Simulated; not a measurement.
## Band table of MgBr$_{2}$

```xyz
3
Lattice="2.9963 0.0000 0.0000 -1.4981 2.5948 0.0000 0.0000 0.0000 5.0610" Properties=species:S:1:pos:R:3 pbc="T T T"
Mg    0.0000    0.0000    0.0000
Br    0.0000    1.7299    1.4754
Br    1.4981    0.8649    3.5855
```

The base volume is that of a database entry, with shape and atoms relaxed on PAW files at held volume, so it needn't be at zero pressure; the structure needn't be the stable phase, at rest or compressed.

Level of theory: DFT with PBEsol, scalar-relativistic, in the program; a Γ-centred 9×9×5 k mesh, Fermi–Dirac smearing of 0.03 eV, no spin polarisation. LAPW: all electrons, basis error target 1 meV/atom.

This run: volume at 0.5 of the series' base cell.

The structure type is held throughout; the real material can change phase at far lower pressure.

Path points, in fractions of the reciprocal vectors: Γ (0.000, 0.000, 0.000), M (0.500, 0.000, 0.000), K (0.333, 0.333, 0.000), A (0.000, 0.000, 0.500), L (0.500, 0.000, 0.500), H (0.333, 0.333, 0.500). Levels in eV from the valence-band top; bands 23 to 34, counted from the lowest band of the run. The gap is 2.81 eV, the pressure 94.8 GPa.

```
# k(1/Å) point b23 b24 b25 b26 b27 b28 b29 b30 b31 b32 b33 b34
0.000 Γ -19.77 -16.66 -9.81 -1.45 -1.45 -0.31 0.00 0.00 5.87 6.20 8.39 9.61
0.202 - -19.64 -16.58 -9.68 -2.34 -1.69 -0.67 -0.34 -0.07 6.09 6.51 8.59 9.78
0.404 - -19.28 -16.34 -9.28 -4.13 -2.24 -2.20 -0.65 -0.33 5.50 7.09 8.48 9.04
0.605 - -18.69 -16.00 -8.65 -6.02 -3.93 -2.83 -1.28 -0.71 4.47 6.89 7.45 9.14
0.807 - -17.94 -15.69 -7.86 -7.60 -5.50 -3.33 -2.23 -1.08 3.56 6.49 6.82 8.75
1.009 - -17.15 -15.60 -8.61 -7.29 -6.36 -3.64 -3.29 -1.34 3.00 6.24 6.44 8.42
1.211 M -16.71 -15.70 -8.92 -7.50 -6.09 -3.90 -3.75 -1.44 2.81 6.17 6.30 8.31
1.327 - -16.68 -15.69 -8.88 -7.47 -6.05 -4.15 -3.80 -1.71 3.19 6.04 6.50 8.43
1.444 - -16.59 -15.67 -8.77 -7.36 -5.93 -4.83 -3.84 -2.38 4.12 5.51 7.31 8.69
1.560 - -16.45 -15.64 -8.59 -7.20 -5.74 -5.63 -3.91 -3.24 4.46 5.83 8.22 9.03
1.677 - -16.27 -15.64 -8.39 -7.00 -6.35 -5.48 -4.08 -4.05 3.98 7.12 8.79 9.55
1.793 - -16.06 -15.70 -8.22 -6.83 -6.80 -5.18 -4.71 -4.29 3.62 8.20 8.92 10.39
1.910 K -15.85 -15.85 -8.17 -6.84 -6.84 -5.16 -4.64 -4.64 3.50 8.75 8.75 11.34
2.143 - -16.49 -15.53 -7.96 -7.30 -6.43 -5.23 -4.56 -3.67 3.96 8.02 8.29 10.41
2.376 - -17.42 -15.52 -7.37 -7.17 -6.81 -4.38 -3.39 -2.55 5.15 7.12 7.29 9.25
2.609 - -18.36 -15.83 -8.29 -6.14 -5.34 -3.06 -2.08 -1.47 6.12 6.96 7.01 8.58
2.842 - -19.12 -16.24 -9.11 -4.44 -3.43 -1.85 -0.93 -0.69 5.96 7.07 8.66 8.71
3.075 - -19.60 -16.55 -9.63 -2.54 -1.87 -0.76 -0.37 -0.16 6.12 6.62 8.60 9.57
3.308 Γ -19.77 -16.66 -9.81 -1.45 -1.45 -0.31 0.00 0.00 5.87 6.20 8.39 9.61
3.411 - -19.74 -16.74 -9.67 -1.43 -1.43 -0.60 -0.03 -0.03 5.78 6.57 8.38 9.46
3.515 - -19.66 -16.95 -9.26 -1.37 -1.37 -1.33 -0.10 -0.10 5.78 7.23 8.42 9.18
3.618 - -19.52 -17.25 -8.63 -2.31 -1.28 -1.28 -0.22 -0.22 5.88 7.59 8.86 8.95
3.722 - -19.35 -17.57 -7.87 -3.36 -1.16 -1.16 -0.36 -0.36 6.03 7.52 8.79 8.79
3.825 - -19.19 -17.83 -7.05 -4.35 -1.04 -1.04 -0.49 -0.49 6.19 7.35 8.71 8.71
3.928 A -19.12 -17.94 -6.56 -4.90 -0.97 -0.97 -0.56 -0.56 6.26 7.27 8.68 8.68
4.130 - -19.00 -17.83 -6.50 -4.91 -1.72 -1.25 -1.20 -0.65 6.68 7.63 8.13 8.88
4.332 - -18.66 -17.51 -6.38 -5.19 -2.97 -2.58 -1.82 -0.95 6.03 6.84 8.24 9.52
4.534 - -18.13 -17.02 -6.53 -6.35 -3.87 -3.26 -2.43 -1.37 5.01 5.71 7.30 9.04
4.736 - -17.46 -16.45 -7.88 -7.34 -4.14 -3.06 -2.94 -1.75 4.31 4.80 6.10 7.62
4.937 - -16.81 -16.00 -8.96 -8.41 -3.86 -3.26 -2.86 -2.01 3.91 4.28 5.29 6.39
5.139 L -16.49 -15.85 -9.33 -8.90 -3.67 -3.38 -2.80 -2.10 3.72 4.20 5.04 5.84
5.256 - -16.46 -15.84 -9.28 -8.86 -3.88 -3.76 -2.52 -2.25 3.82 4.31 5.32 6.12
5.372 - -16.38 -15.80 -9.16 -8.74 -4.72 -4.11 -2.49 -2.24 4.01 4.52 6.15 6.97
5.489 - -16.26 -15.76 -8.95 -8.55 -5.63 -4.75 -2.56 -2.08 4.21 4.70 7.40 8.17
5.605 - -16.10 -15.72 -8.66 -8.31 -6.47 -5.49 -2.47 -2.02 4.42 4.84 7.73 8.83
5.722 - -15.94 -15.73 -8.32 -8.10 -7.16 -6.10 -2.31 -2.04 4.63 4.88 7.26 8.49
5.838 H -15.80 -15.80 -8.05 -8.05 -7.51 -6.35 -2.15 -2.15 4.79 4.79 7.08 8.33
6.071 - -16.24 -15.74 -8.28 -8.14 -6.66 -5.66 -2.60 -1.97 4.53 5.10 7.65 8.79
6.304 - -17.00 -16.11 -7.86 -7.57 -5.47 -4.43 -3.09 -2.16 4.84 5.63 8.95 9.07
6.537 - -17.83 -16.75 -6.69 -6.67 -4.50 -3.34 -2.88 -2.29 5.71 6.13 8.68 9.03
6.770 - -18.52 -17.37 -6.35 -5.38 -3.26 -2.98 -1.92 -1.47 6.62 6.63 8.60 8.79
7.003 - -18.96 -17.80 -6.48 -4.92 -1.86 -1.61 -1.10 -0.76 6.82 7.57 8.13 8.65
7.236 A -19.12 -17.94 -6.56 -4.90 -0.97 -0.97 -0.56 -0.56 6.26 7.27 8.68 8.68
```

The run behind this (3 atoms in its input) needed 7.7 s on one thread of AMD EPYC 9R45 (Zen 5), with a peak memory of 0.44 GiB. Launch command: `dft run input.yaml --threads 1 --pin off --max-ram 3072MiB --backend cpu --events-out ev --progress --plain --runs-dir out`. The host was shared, and the program was a development build.
